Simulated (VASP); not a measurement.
A run of VASP 6.6.1:

File INCAR:

```
PREC = Normal
ENCUT = 520
EDIFF = 1E-4
ISMEAR = 0
SIGMA = 0.15
LREAL = False
LASPH = True
NELM = 60
ALGO = Fast
ISIF = 3
LWAVE = False
LCHARG = False
GGA = PE
IBRION = 2
NSW = 24
EDIFFG = -0.08
```

The input KPOINTS:

```
regular mesh
0
Gamma
  4 4 4
```

The input POSCAR:

```
MgSe
1.0
    3.7069234100      0.0000000000      0.0000000000
    0.0000000000      3.7069234100      0.0000000000
    0.0000000000      0.0000000000      3.7069234100
Mg Se
1 1
Direct
    0.0000000000      0.0000000000      0.0000000000
    0.5000000000      0.5000000000      0.5000000000
```

Potentials or basis: VASP PAW PBE potentials, release 64 (Mg, Se).

Run with:

```console
$ cat potpaw_PBE.64/Mg/POTCAR potpaw_PBE.64/Se/POTCAR > POTCAR
$ mpirun -np 1 vasp_std > vasp.out
```

Hardware: 1 thread of Intel(R) Xeon(R) Platinum 8488C (Sapphire Rapids), with other jobs on the host.

**Question.** How long does it take, and how much memory?

**Answer.** Run time: 6.9 s on 1 thread of Intel(R) Xeon(R) Platinum 8488C (Sapphire Rapids), with other jobs on the host, peak memory 0.13 GiB. Counts: scf iterations 25, k points 10, ion steps 3.
